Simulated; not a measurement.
## A series in volume per atom on K2Te

All results are calculated. Plane-wave density functional theory, PAW datasets, Gaussian smearing 0.05 eV: Kohn-Sham gaps of one periodic cell over its k-point mesh and, where one was run, its band path; band edges are those on the mesh.

Cell of the first row (space group Fm-3m, No. 225):
```
CELL_PARAMETERS angstrom
0.00000 3.85320 3.85320
3.85320 0.00000 3.85320
3.85320 3.85320 0.00000
ATOMIC_POSITIONS crystal
K 0.25000 0.25000 0.25000
K 0.75000 0.75000 0.75000
Te 0.00000 0.00000 0.00000
```

Settings of every row: paw set soft_2; functional PBEsol; spin treatment none; moment partition spheres; spin axis none; wave cutoff 420 eV; k mesh 8x8x8; SCF start atoms; lower state search light; symmetry use detected.

Atom first moment, atom hubbard u: 0 on all atoms.

Limits: no spin-orbit coupling, which shifts bands and narrows gaps of heavy elements; semilocal functionals tend to give too small a gap; the cell comes from a prototype or a list of computed structures and needn't be the stable phase.

| row | volume per atom (Å³) | band gap (eV) | direct gap (eV) |
| --- | --- | --- | --- |
| 1 | 38.14 | 2.475 | 2.645 |
| 2 | 38.877 | ? | ? |
| 3 | 42.402 | 2.253 | 2.337 |
| 4 | 43.285 | 2.208 | 2.281 |
| 5 | 43.542 | 2.195 | 2.266 |
| 6 | 44.169 | 2.164 | 2.228 |
| 7 | 45.052 | 2.12 | 2.177 |
| 8 | 45.936 | 2.077 | 2.127 |

Question: what band gap and direct gap should row 2 give?

Worked fit of band gap. Take t = volume per atom − 43, in Å³. The shown rows have t = -4.86, -0.598, 0.285, 0.542, 1.169, 2.052, 2.936. Least squares give band gap = 2.2225 − 0.05048 × t + 0.000305 × t² eV; a straight line predicts inner rows, each left out in turn, worse (root mean square 0.0017 against 0.00024 eV). All shown rows lie on it to the printed digit. The withheld row has t = -4.123, so the fit gives 2.2225 − 0.05048 × (-4.123) + 0.000305 × (-4.123)² = 2.436 eV.

The calculation gave 2.437 eV. The fit lies 0.001 eV (0.25 % of the column's range) below it, one unit of the last digit.

Worked fit of direct gap. Take t = volume per atom − 43, in Å³. The shown rows have t = -4.86, -0.598, 0.285, 0.542, 1.169, 2.052, 2.936. Least squares give direct gap = 2.2993 − 0.06323 × t + 0.001624 × t² eV; a straight line predicts inner rows, each left out in turn, worse (root mean square 0.0093 against 0.00075 eV). The rows lie off it by 0.000, -0.001, 0.000, 0.000, 0.000, 0.001, -0.001. The withheld row has t = -4.123, so the fit gives 2.2993 − 0.06323 × (-4.123) + 0.001624 × (-4.123)² = 2.588 eV.

The calculation gave 2.587 eV. The fit lies 0.001 eV (0.19 % of the column's range) above it, one unit of the last digit.

Time and hardware: 8 timed runs behind this (PBEsol single point; inputs of 3 atoms) took 2.1 to 2.3 s of wall time each (median 2.3 s), on 4 threads (processor not recorded). The program was a development build.
